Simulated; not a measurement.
Level of theory: DFT PBE, scalar-relativistic, plane waves, PAW. All cells share a 420 eV cutoff and Γ-centred k meshes spaced at most about 0.3 Å⁻¹ (about 0.25 or finer for metals, 2π included). No spin polarisation.

Each guess is relaxed in cell and atoms at zero pressure, on a coarse mesh first where it starts far from rest and then on a converged one. The steps can't lower the symmetry of the start, but it can rise. Energies are static (0 K, no zero-point motion).

Two unrelaxed guesses for Be₄ZnTe:

A.

```xyz
6
Lattice="3.5526 0.0000 0.0000 0.0000 3.5526 0.0000 0.0000 0.0000 5.9093" Properties=species:S:1:pos:R:3 pbc="T T T"
Be    1.7763    0.0000    4.1220
Be    0.0000    1.7763    1.7873
Be    1.7763    0.0000    1.7873
Be    0.0000    1.7763    4.1220
Zn    0.0000    0.0000    0.0000
Te    1.7763    1.7763    2.9546
```

B.

```xyz
6
Lattice="3.3241 0.0000 0.0000 0.0000 3.3241 0.0000 0.0000 0.0000 5.7295" Properties=species:S:1:pos:R:3 pbc="T T T"
Be    1.6620    0.0000    0.0000
Be    0.0000    1.6620    0.0000
Be    0.0000    0.0000    1.5871
Be    0.0000    0.0000    4.1424
Zn    0.0000    0.0000    0.0000
Te    1.6620    1.6620    2.8648
```

Problem. Do they relax into the same structure? If not, which is lower?

Solution. No. A ends lower, by 0.46 eV/atom. A: P4/mmm at 12.4 Å³/atom → P4/mmm at 14.7 Å³/atom; B: P4/mmm at 10.6 Å³/atom → P4/mmm at 17.4 Å³/atom. Counting Be or Zn atoms around Te (for each partner element, those within 1.25 times its shortest distance or 1.15 times the sum of covalent radii, where it is the nearest in units of that sum or under 1.3; a plus sign parts groups by distance over the sum of covalent radii; the shortest distance is added where it exceeds 1.18 times the sum of covalent radii), the end of A has Te 8 and the end of B has Te 8+8 from 3.0 Å. End of A. Conventional cell: a = 3.843 Å, c = 5.980 Å. Be is surrounded by 2 Zn at 2.24 Å, 1 Be at 2.30 Å, 2 Te at 2.66 Å and 4 Be at 2.72 Å; around Zn lie 8 Be at 2.24 Å; Te has 8 Be at 2.66 Å. End of B. Conventional cell: a = 4.020 Å, c = 6.458 Å. Be on a site of symmetry mmm is surrounded by 2 Zn at 2.01 Å; around Zn lie 4 Be at 2.01 Å and 2 Be at 2.14 Å; around Te lie 8 Be at 3.04 Å and 8 Be at 3.80 Å; 1 more site not described.

Ends held by symmetry can be saddle points. Neither end is the lowest form computed: that has space group Cm (No. 8) and lies 0.31 eV/atom below the better end. Even the lowest of the cells shown lies +0.44 eV/atom against the elements. Spin–orbit coupling, which can matter for Te, is left out. Some types were kept out of the candidates beforehand, so the set may lack a known form.
